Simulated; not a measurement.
A plane-wave DFT run (scalar-relativistic PAW potentials unless the input names others): input and command.

```yaml
crystal:
  lattice:
    - [3.6916507783, 0.0, 0.0]
    - [-1.8458253892, 3.1970633559, 0.0]
    - [0.0, 0.0, 32.0]
  atoms:
    - { symbol: Yb, position: [0.0, 0.0, 0.5] }
    - { symbol: F, position: [0.3333333333, 0.6666666667, 0.5305464754] }
    - { symbol: F, position: [0.6666666667, 0.3333333333, 0.4694535246] }
  periodic: [true, true, false]
basis:
  ecutwfc: 500
kpoints:
  mp_grid: { grid: [15, 15, 1] }
hamiltonian:
  xc: r2scan
scf:
  occupations: { method: gaussian, width: 0.1 }
  mixing: { algorithm: anderson, beta: 0.001, ndim: 1 }
  max_iter: 100
output:
  forces: true
  eigenvalues: true
  stress: true
```

```bash
dft run input.yaml --threads 2 --pin off --max-ram 5632MiB --backend cpu --events-out ev --progress --plain --runs-dir out
```

Abridged log:
```
Pseudopotentials: kind: paw
Pseudopotential: Yb, paw, valence charge 24, recommended cutoff 500 eV (meta_gga)
Pseudopotential: F, paw, valence charge 7, recommended cutoff 500 eV (meta_gga)
Functional definition: r2SCAN
Crystal: 3 atoms, lattice volume = 377.678 Å³
Basis set: ecut = 500 eV, 9609 PW (Γ), exchange–correlation on 108×108×960 points (64 copies of the dense FFT grid, shifted against one another)
Bands: 23, of which v1, the nominal top of the filled ones, is band 19 counted from 1 (18 counted from 0)
Symmetry: 12 space group operations
Space group: P-3m1 (ITA 164), of the structure as read, at distance tolerance 7.2e-5 Å
k-points: 27 of 225
Initial density: superposition of atomic densities (neutral atoms: chi_scale 0, normalization atom), corrected by the library's trained network
Initial wavefunctions: pseudopotential atomic-orbital guess
Functional: x = r2scan, c = r2scan; τ floored in thin density (d = 2e-4 eV/Å³)
SCF iter   1: F=—  HF=-15430.990663 eV  |F-HF|=—  |Δ(HF+E_count)|=         —  Δρ=9.79e-3  dr2=3.57e-1  dr2_τ=6.81e-2  ethr=1.77e-3  ⟨swp⟩=7.7  Hψ=3446  notcnv=0
SCF iter   2: F=—  HF=-15431.036812 eV  |F-HF|=—  |Δ(HF+E_count)|=   4.61e-2  Δρ=9.63e-3  dr2=3.45e-1  dr2_τ=6.00e-3  ethr=9.39e-4  ⟨swp⟩=2.3  Hψ=953  notcnv=0
SCF iter   3: F=—  HF=-15431.036529 eV  |F-HF|=—  |Δ(HF+E_count)|=   2.83e-4  Δρ=9.55e-3  dr2=3.41e-1  dr2_τ=5.94e-3  ethr=9.08e-4  ⟨swp⟩=1.0  Hψ=621  notcnv=0
SCF iter   4: F=—  HF=-15431.035687 eV  |F-HF|=—  |Δ(HF+E_count)|=   8.42e-4  Δρ=9.50e-3  dr2=3.37e-1  dr2_τ=5.89e-3  ethr=8.96e-4  ⟨swp⟩=1.0  Hψ=621  notcnv=0
SCF iter   5: F=—  HF=-15431.034747 eV  |F-HF|=—  |Δ(HF+E_count)|=   9.40e-4  Δρ=9.46e-3  dr2=3.35e-1  dr2_τ=5.84e-3  ethr=8.88e-4  ⟨swp⟩=1.0  Hψ=621  notcnv=0
SCF iter   6: F=—  HF=-15431.033777 eV  |F-HF|=—  |Δ(HF+E_count)|=   9.70e-4  Δρ=9.43e-3  dr2=3.33e-1  dr2_τ=5.81e-3  ethr=8.82e-4  ⟨swp⟩=1.0  Hψ=622  notcnv=0
SCF iter   7: F=—  HF=-15431.032828 eV  |F-HF|=—  |Δ(HF+E_count)|=   9.49e-4  Δρ=9.40e-3  dr2=3.31e-1  dr2_τ=5.77e-3  ethr=8.76e-4  ⟨swp⟩=1.0  Hψ=621  notcnv=0
SCF iter   8: F=—  HF=-15431.031877 eV  |F-HF|=—  |Δ(HF+E_count)|=   9.50e-4  Δρ=9.36e-3  dr2=3.29e-1  dr2_τ=5.73e-3  ethr=8.71e-4  ⟨swp⟩=1.1  Hψ=623  notcnv=0
   ...
SCF iter  30: F=-15430.549164 eV  HF=-15431.011779 eV  |F-HF|=4.63e-1  |Δ(HF+E_count)|=   8.52e-4  Δρ=8.73e-3  dr2=2.91e-1  dr2_τ=5.03e-3  ethr=7.71e-4  ⟨swp⟩=1.1  Hψ=736  notcnv=0
SCF iter  31: F=-15430.553520 eV  HF=-15431.010886 eV  |F-HF|=4.57e-1  |Δ(HF+E_count)|=   8.94e-4  Δρ=8.68e-3  dr2=2.89e-1  dr2_τ=4.99e-3  ethr=2.63e-6  ⟨swp⟩=5.3  Hψ=3656  notcnv=0
Mixer restart at iter 31: flushing history
iteration 31: the SCF's residuals had fallen too slowly under its mixing. It goes on by minimising its free energy, and can end on another state than longer mixing would; under `scf.algorithm: density_mixing` no SCF does so, but by `scf.convergence.dm_fallback`
SCF iter  32: F=—  HF=-15431.004262 eV  |F-HF|=—  |Δ(HF+E_count)|=   6.62e-3  Δρ=9.27e-3  dr2=2.45e-1  dr2_τ=4.07e-3  ethr=2.63e-6  ⟨swp⟩=9.6  Hψ=7471  notcnv=0
SCF iter  33: F=—  HF=-15430.924568 eV  |F-HF|=—  |Δ(HF+E_count)|=   7.97e-2  Δρ=7.88e-4  dr2=1.63e-3  dr2_τ=1.29e-4  ethr=2.63e-6  ⟨swp⟩=8.6  Hψ=4671  notcnv=0
SCF iter  34: F=—  HF=-15430.924139 eV  |F-HF|=—  |Δ(HF+E_count)|=   4.29e-4  Δρ=7.87e-5  dr2=1.27e-5  dr2_τ=1.90e-6  ethr=2.63e-6  ⟨swp⟩=7.0  Hψ=4016  notcnv=0
SCF iter  35: F=—  HF=-15430.924136 eV  |F-HF|=—  |Δ(HF+E_count)|=   3.59e-6  Δρ=1.71e-5  dr2=5.73e-7  dr2_τ=4.76e-8  ethr=3.34e-8  ⟨swp⟩=3.6  Hψ=2534  notcnv=0
SCF iter  36: F=-15430.924136 eV  HF=-15430.924136 eV  |F-HF|=2.22e-8  |Δ(HF+E_count)|=   2.35e-7  Δρ=3.28e-6  dr2=2.06e-8  dr2_τ=2.05e-9  ethr=2.63e-10  ⟨swp⟩=5.0  Hψ=3455  notcnv=0
SCF iter  37: F=-15430.924136 eV  HF=-15430.924136 eV  |F-HF|=2.21e-8  |Δ(HF+E_count)|=  7.28e-12  Δρ=3.28e-6  dr2=2.06e-8  dr2_τ=2.05e-9  ethr=5.42e-11  ⟨swp⟩=4.3  Hψ=3607  notcnv=0
SCF 1 converged in 37 iterations: F = -15430.924136 eV  dr2 = 2.06e-8
SCF converged after 37 iterations
Free energy (F): -15430.924136 eV
Harris-Foulkes:  -15430.924136 eV  (|F-HF|=2.21e-8)
Internal energy: -15430.913146 eV  (E = F + TS)
E sigma→0 (E₀):  -15430.918641 eV
Entropy (-TS):   -0.010989 eV (-3.663 meV/atom)
Fermi energy:    -2.018679 eV
--- Forces (eV/Å), atoms counted from 1 ---
  atom   1  Yb     0.00000000     0.00000000     0.00000000
  atom   2  F      0.00000000     0.00000000    -0.19628533
  atom   3  F      0.00000000     0.00000000     0.19628533
--- 2D stress c σ (N/m, compression-positive) ---
       -1.109834       0.000000       0.000000
        0.000000      -1.109834       0.000000
        0.000000       0.000000       0.000000
  P = ½ c Tr σ = -1.1098 N/m
  ° read free of the cell's end (the report's vacuum.weakly_bound_levels)
```

One setting here is risky: scf.mixing: left out → {"algorithm": "anderson", "beta": 0.001, "ndim": 1} (in general: mixing far too weak). For this cell it did little harm: the run converged in 37 SCF iterations (reference: 11) with the reference's energy to 0.01 meV/atom, largest force 0.196 eV/Å, no gap on the mesh. A reference run of the same geometry without this change converged with largest force 0.196 eV/Å, no gap on the mesh.

Spin-orbit coupling is left out, which matters for the bands of heavy elements. Without a Hubbard U the f levels lie too near the Fermi level, so gaps, band edges and the localisation of f electrons are unreliable. The sheet is a generated trial structure of the 1T type, which may not exist.

Time: 110 s on 2 threads of Arm Neoverse V2, with other jobs on the host, peak memory 1.5 GiB.
